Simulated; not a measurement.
Computed with an electronic-structure code, DFT PBE, scalar-relativistic, plane waves, PAW. All cells share a 420 eV cutoff and Γ-centred k meshes spaced at most about 0.3 Å⁻¹ (about 0.25 or finer for metals, 2π included). No spin polarisation.

These are static total energies at zero pressure.

Two forms of La3Hf2O3 were relaxed alike.

A. Space group R3m (No. 160), trigonal, a = 7.420 Å, c = 11.301 Å. Around La lie 3 O at 2.41–2.53 Å, 1 Hf at 2.99 Å, 1 Hf at 3.40 Å, 2 La at 3.52 Å, 2 Hf at 3.85 Å, 2 La at 3.90 Å and 2 Hf at 4.12 Å; Hf on its first site has 1 Hf at 2.84 Å, 3 La at 2.99 Å, 9 O at 3.76–3.77 Å and 6 La at 4.12 Å; Hf on its second site is surrounded by 3 O at 2.09 Å, 1 Hf at 2.84 Å, 3 La at 3.40 Å and 6 La at 3.85 Å; O is surrounded by 1 Hf at 2.09 Å and 3 La at 2.41–2.53 Å.

B. Space group R-3m (No. 166), trigonal, a = 6.035 Å, c = 20.441 Å. La on a site of symmetry -3m has 6 La at 3.60 Å and 6 O at 3.83 Å; La on a site of symmetry 3m has 1 Hf at 3.41 Å, 3 La at 3.60 Å, 3 Hf at 3.85 Å, 3 La at 3.91 Å and 6 O at 3.93 Å; Hf has 3 O at 1.96 Å, 1 La at 3.41 Å and 3 La at 3.85 Å; O has 2 Hf at 1.96 Å, 4 O at 3.02 Å and 6 La at 3.83–3.93 Å.

Question: Which form is favoured at zero pressure, and by what margin per atom?

Answer: A is lower, by 31 meV/atom. A has space group R3m (No. 160), 22.5 Å³/atom and no gap on its mesh; B has space group R-3m (No. 166), 26.9 Å³/atom and no gap. Counting O atoms around Hf and La (those within 1.25 times the shortest such distance or 1.15 times the sum of covalent radii, 1.27 where that leaves under three; the shortest distance is added where it exceeds 1.18 times the sum of covalent radii; a slash parts the counts of unlike sites), A has La 3, Hf 3/9 from 3.8 Å and B has La 6 from 3.8 Å/6+3 from 3.9 Å, Hf 3. The denser one is the lower, and pressure would at first widen the difference. Both come from invented guesses. The lowest form computed isn't among them: it has space group R-3m (No. 166), 20.9 Å³/atom and lies 256 meV/atom below the best shown.

These runs have no spin–orbit coupling, which can matter for Hf. In R3m, R-3m an odd number of electrons in the primitive cell allows no gap without spin; a larger cell or a magnetic state could open one. A magnetic state wasn't ruled out in cells without spin, among them R3m, R-3m. Cells relaxed within their symmetry can be saddle points. Some candidate types were left out of the draw beforehand, so a known form may be missing.
